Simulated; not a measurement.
Computed with DFT PBE, scalar-relativistic, plane waves, PAW. Settings: cutoff 420 eV, Γ-centred meshes spaced at most about 0.3 Å⁻¹, and about 0.25 Å⁻¹ or finer for metals (2π included), Gaussian smearing. No spin polarisation.

All energies are static (0 K, no zero-point motion).

Question: Order these relaxed structures of Si2Sn3 by energy, lowest first, with the energy over the lowest of them.
A.

```
CELL_PARAMETERS angstrom
4.65160 0.00000 0.00000
-2.32580 4.02840 0.00000
0.00000 0.00000 6.62576
ATOMIC_POSITIONS crystal
Si 0.66667 0.33333 0.78464
Si 0.33333 0.66667 0.21536
Sn 0.00000 0.00000 0.00000
Sn 0.66667 0.33333 0.34764
Sn 0.33333 0.66667 0.65236
```

B.

```
CELL_PARAMETERS angstrom
3.63241 0.00000 0.00000
-1.81620 3.14576 0.00000
0.00000 0.00000 21.00164
ATOMIC_POSITIONS crystal
Si 0.00000 0.00000 0.93399
Si 0.00000 0.00000 0.06601
Si 0.00000 0.00000 0.50000
Si 0.33333 0.66667 0.00000
Sn 0.00000 0.00000 0.71088
Sn 0.00000 0.00000 0.28912
Sn 0.33333 0.66667 0.83219
Sn 0.33333 0.66667 0.16781
Sn 0.33333 0.66667 0.41421
Sn 0.33333 0.66667 0.58579
```

C.

```
CELL_PARAMETERS angstrom
3.10932 0.00000 0.00000
-1.55466 2.69275 0.00000
0.00000 0.00000 14.18647
ATOMIC_POSITIONS crystal
Si 0.00000 0.00000 0.58416
Si 0.00000 0.00000 0.41584
Sn 0.00000 0.00000 0.77876
Sn 0.00000 0.00000 0.00000
Sn 0.00000 0.00000 0.22124
```

D.

```
CELL_PARAMETERS angstrom
-1.67791 1.67791 10.17172
1.67791 -1.67791 10.17172
1.67791 1.67791 -10.17172
ATOMIC_POSITIONS crystal
Si 0.27175 0.27175 0.00000
Si 0.72825 0.72825 0.00000
Sn 0.87762 0.87762 0.00000
Sn 0.12238 0.12238 0.00000
Sn 0.50000 0.50000 0.00000
```

Answer: D (0 meV/atom), B (13 meV/atom), A (57 meV/atom), C (117 meV/atom). Forms: D I4/mmm; B P-6m2; A La2O3 (A sesquioxide) type, P-3m1; C P6/mmm. Counting Si atoms around Sn (those within 1.25 times the shortest such distance or 1.15 times the sum of covalent radii, 1.27 where that leaves under three; a plus sign parts nearer from farther groups; the shortest distance is added where it exceeds 1.18 times the sum of covalent radii; a slash parts the counts of unlike sites): D has Sn 5 from 3.0 Å/2+8 from 4.6 Å; B has Sn 2 from 4.4 Å/3/3+1 from 3.0 Å; A has Sn 4/6 from 3.0 Å; C has Sn 1/2+12 from 5.9 Å. All come from invented guesses. The lowest form computed isn't among them: it has Si and Sn ordered on diamond sites, space group R-3m (No. 166), 29.6 Å³/atom and lies 108 meV/atom below the best shown. Even the lowest of the cells shown lies +0.26 eV/atom against the elements.

For metals, differences of a few meV/atom aren't resolved. Cells relaxed within their symmetry can be saddle points. Some candidate types were left out of the draw beforehand, so a known form may be missing.
